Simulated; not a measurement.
A relaxation of cell and atoms of AlGa2P3, ordered on the zincblende lattice (Imm2) with 6 atoms a cell with the program, at the level r2SCAN. It starts from the PBE minimum.

```yaml
crystal:
  lattice:
    - [-1.9477744743, 5.8417889627, 2.7526988879]
    - [1.9477744743, -5.8417889627, 2.7526988879]
    - [1.9477744743, 5.8417889627, -2.7526988879]
  atoms:
    - { symbol: Al, position: [-0.0004322544, -0.0004322544, 0.0] }
    - { symbol: P, position: [0.7509734293, 0.2509734293, 0.5] }
    - { symbol: Ga, position: [0.6668794411, 0.0001026398, 0.6667768014] }
    - { symbol: P, position: [0.4159852116, 0.2496267728, 0.1663584388] }
    - { symbol: Ga, position: [0.3333258384, 0.0001026398, 0.3332231986] }
    - { symbol: P, position: [0.083268334, 0.2496267728, 0.8336415612] }
kpoints:
  mp_grid: { grid: [8, 8, 8] }
hamiltonian:
  xc: r2scan
scf:
  occupations: { method: fermi_dirac, width: 0.02 }
relax:
  f_tol: 0.005
  cell: {}
```

The trajectory has 4 recorded frames, each with fractional positions and then forces in eV/Å along x, y and z. The last, and any step after a large change of cell, is solved on a basis re-selected at its cell; pressure is positive in compression.

Step 1: energy 0.0 meV/atom from step 1, largest force component 0.073 eV/Å, pressure -2.10 GPa; a = 6.745 Å, b = 6.745 Å, c = 6.745 Å, α = 146.43°, β = 59.99°, γ = 131.83°
```
Al 0.9996 0.9996 0.0000     0.000   0.000  -0.008
P  0.7510 0.2510 0.5000     0.000   0.000  -0.073
Ga 0.6669 0.0001 0.6668     0.000   0.003   0.004
P  0.4160 0.2496 0.1664     0.000   0.055   0.037
Ga 0.3333 0.0001 0.3332     0.000  -0.003   0.004
P  0.0833 0.2496 0.8336     0.000  -0.055   0.037
```

**Question.** Estimate where the relaxation ends.

**Answer.**
Step 2: energy -3.5 meV/atom from step 1, largest force component 0.021 eV/Å, pressure -0.43 GPa; a = 6.700 Å, b = 6.700 Å, c = 6.700 Å, α = 146.43°, β = 59.99°, γ = 131.83°
```
Al 0.9995 0.9995 0.0000     0.000   0.000  -0.004
P  0.7499 0.2499 0.5000     0.000   0.000  -0.016
Ga 0.6671 0.0002 0.6669     0.000   0.001   0.003
P  0.4168 0.2502 0.1666     0.000   0.021   0.008
Ga 0.3332 0.0002 0.3331     0.000  -0.001   0.003
P  0.0835 0.2502 0.8334     0.000  -0.021   0.008
```

Step 3: energy -3.7 meV/atom from step 1, largest force component 0.003 eV/Å, pressure +0.02 GPa; a = 6.689 Å, b = 6.689 Å, c = 6.689 Å, α = 146.44°, β = 59.99°, γ = 131.82°
```
Al 0.9996 0.9996 0.0000     0.000   0.000  -0.001
P  0.7496 0.2496 0.5000     0.000   0.000  -0.002
Ga 0.6671 0.0001 0.6669     0.000  -0.001   0.000
P  0.4170 0.2503 0.1668     0.000  -0.003   0.001
Ga 0.3332 0.0001 0.3331     0.000   0.001   0.000
P  0.0835 0.2503 0.8332     0.000   0.003   0.001
```

Step 4: energy -3.6 meV/atom from step 1, largest force component 0.003 eV/Å, pressure +0.02 GPa; a = 6.689 Å, b = 6.689 Å, c = 6.689 Å, α = 146.44°, β = 59.99°, γ = 131.82°
```
Al 0.9996 0.9996 0.0000     0.000   0.000   0.000
P  0.7496 0.2496 0.5000     0.000   0.000  -0.002
Ga 0.6671 0.0001 0.6669     0.000  -0.001   0.000
P  0.4170 0.2503 0.1668     0.000  -0.003   0.001
Ga 0.3332 0.0001 0.3331     0.000   0.001   0.000
P  0.0835 0.2503 0.8332     0.000   0.003   0.001
```

In 3 steps the volume changed by -2.5 %; between the first SCF and the last, each on a basis chosen for its cell, the energy fell by 3.6 meV an atom. Final cell: the symmetry is Imm2 (No. 44, orthorhombic); conventional cell a = 3.862 Å, b = 11.586 Å, c = 5.460 Å, 20.36 Å³ an atom. Al has 4 P at 2.36–2.37 Å; P has 2 Al at 2.36 Å and 2 Ga at 2.37 Å; Ga has 4 P at 2.36–2.37 Å; P has 3 Ga at 2.36 Å and 1 Al at 2.37 Å.

Command: `dft run input.yaml --threads 2 --pin off --max-ram 20275MiB --backend cpu --events-out ev --progress --plain --runs-dir out`.

**Question.** It ran on 2 threads of AMD EPYC 7R13 Processor (Zen 3) (shared host). About how long did it take, and how much host memory at the peak?

**Answer.** About 72 s, with a peak of 1 GiB.

(Calculated; spin-unpolarised; the phase may be known or hypothetical.)
